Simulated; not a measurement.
A crystal relaxed with r2SCAN in a PAW code has space group P-4m2 (No. 115) and a = 3.813 Å, c = 5.466 Å.

```tsv
atom	site	x	y	z
Xx	1a	0.0000	0.0000	0.0000
Se	2g	0.0000	0.5000	0.2250
Zn	1c	0.5000	0.5000	0.5000
```

With r2SCAN the gap is 3.02 eV and direct, at Γ. The HSE06 gap is direct at Γ: 3.52 eV. PBE gives a direct gap of 2.40 eV at Γ. Meshes: r2SCAN 6×6×6, HSE06 4×4×4, PBE 6×6×6. r2SCAN's ε∞ is 5.9 along x and y, 6.0 along z.

**Question.** Which element is Xx?
A. Mg
B. Ca
C. Be
D. Ba

**Answer.** C. Xx is Be: an ordered 4-atom cell of BeZnSe2 on the zincblende lattice (P-4m2). Around Be lie 4 Se at 2.27 Å; around Se lie 2 Be at 2.27 Å and 2 Zn at 2.43 Å; around Zn lie 4 Se at 2.43 Å.

The calculation is spin-unpolarised, and the structure need not be a phase that has been made.

Spin-orbit coupling is left out.

The meshes of the hybrids are coarse, so their gaps aren't converged to the digits shown.

Run times: 7 timed runs behind this (inputs of 4 atoms) needed 8.9 s to 2.5 min of wall time each (median 32 s), on 2 threads (processor not recorded). For example: PBE band structure, 8.9 s; HSE06 single point, 84 s. Each time covers all that its run computed. The program was a development build.
